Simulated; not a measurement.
# SrBr2: a single-point run

Wanted: a converged single-point run for SrBr2, and a check of what comes out. The structure is shown as the input types it. The cell is built on a prototype (fluorite) and needn't be the phase found in nature.

Program: an electronic-structure code. Level of theory: density functional or hybrid calculation with the settings of its input, plane waves (as first typed). These are calculated values, not measurements.

3 further runs of the same task are left out: 3 that didn't finish.

## 1. The system as given

Symmetry: Fm-3m, No. 225, cubic system. Conventional cell: a = 7.405 Å, b = 7.405 Å, c = 7.405 Å, α = 90.00°, β = 90.00°, γ = 90.00°. Around Sr (site symmetry m-3m) lie 8 Br at 3.21 Å. Br (site symmetry -43m) has 4 Sr at 3.21 Å as nearest neighbours.

As a file:

```
CELL_PARAMETERS angstrom
0.00000 3.70257 3.70257
3.70257 0.00000 3.70257
3.70257 3.70257 0.00000
ATOMIC_POSITIONS crystal
Sr 0.00000 0.00000 0.00000
Br 0.25000 0.25000 0.25000
Br 0.75000 0.75000 0.75000
```

## 2. The calculation

input.yaml reads:

```yaml
crystal:
  lattice:
    - [0.0, 3.702565593, 3.702565593]
    - [3.702565593, 0.0, 3.702565593]
    - [3.702565593, 3.702565593, 0.0]
  atoms:
    - { symbol: Sr, position: [0.0, 0.0, 0.0] }
    - { symbol: Br, position: [0.25, 0.25, 0.25] }
    - { symbol: Br, position: [0.75, 0.75, 0.75] }
kpoints:
  mp_grid: { grid: [4, 4, 4] }
hamiltonian:
  xc: pbesol
scf:
  occupations: { method: gaussian, width: 1.5 }
  n_extra_bands: 4
output:
  forces: true
  stress: true
  eigenvalues: true
```

Started as:

```console
> dft run input.yaml --threads 4 --pin off --max-ram 3686MiB --backend cpu --events-out ev --progress --plain --runs-dir out
```

Q: Will this input give a usable result? If not, why, and what should change?

The program finished normally. Convergence says nothing about whether the input makes sense.

The suspect setting: scf.occupations.method is gaussian; scf.occupations.width is 1.5. Occupations are smeared over electronvolts, wider than many features of the bands.

The test: delete scf.occupations.width (the default then holds) and set scf.occupations.method to fixed.

Time and hardware: of two timed runs behind this (inputs of 3 atoms), the shorter took 0.84 s of wall time and the longer 0.85 s, on 4 threads of Arm Neoverse N1. For example: PBEsol single point, 0.85 s. The hosts were shared with other jobs. The program was a development build.
